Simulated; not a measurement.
# Stability test of a LiW₃ cell

Theory: DFT PBE, scalar-relativistic, plane waves, PAW. Plane waves to 420 eV, a k mesh through Γ of 14×14×14 on the computed 4-atom cell and Gaussian smearing (0.10 eV); no spin polarisation.

The cell below (4 atoms, Fm-3m (No. 225)) is relaxed within its symmetry. It is a trial structure, and others of LiW₃ can lie lower.

```
CELL_PARAMETERS angstrom
0.00000 3.12521 3.12521
3.12521 0.00000 3.12521
3.12521 3.12521 0.00000
ATOMIC_POSITIONS crystal
Li 0.00000 0.00000 0.00000
W 0.50000 0.50000 0.50000
W 0.25000 0.25000 0.25000
W 0.75000 0.75000 0.75000
```

For the test a repeat of it with 8 atoms was strained at random by about 1.5 %, the atoms were moved at random (σ = 0.05 Å), and all was relaxed without symmetry on a coarse k mesh with 0.1 eV smearing.

The k mesh leaves about 4 meV/atom of noise in metals. Spin–orbit coupling is left out.

What happens?

It doesn't return. The energy falls by 9 meV/atom on that mesh, the volume changes by +0.2 %, and the end has space group C2/m (No. 12) at a loose tolerance. Relaxed again on a k mesh of 14×14×14, the new structure lies 6 meV/atom below the first. Space group C2/m (No. 12), monoclinic, a = 7.839 Å, b = 4.295 Å, c = 4.303 Å, β = 122.5°. Li has 8 W at 2.66–2.76 Å, 4 W at 3.04 Å and 2 W at 3.31 Å; W on Wyckoff site b (1 atom of the primitive cell) has 8 W at 2.70–2.73 Å, 4 Li at 3.04 Å and 2 Li at 3.31 Å; W on Wyckoff site i (2 atoms of the primitive cell) is coordinated by 4 Li at 2.66–2.76 Å, 4 W at 2.70–2.73 Å, 4 W at 2.98–3.10 Å and 2 W at 3.31 Å.

```
Li W
1.0
     3.91965   -2.14764    0.00000
     3.91965    2.14764    0.00000
    -2.31368    0.00000    3.62784
Li W
1 3
Direct
  0.00000 0.00000 0.50000
  0.50000 0.50000 0.00000
  0.75002 0.75002 0.74038
  0.24998 0.24998 0.25962
```

Cost: 4 runs of about 17 core-minutes in all, on Intel Xeon Platinum 8375C (Ice Lake) (shared hosts).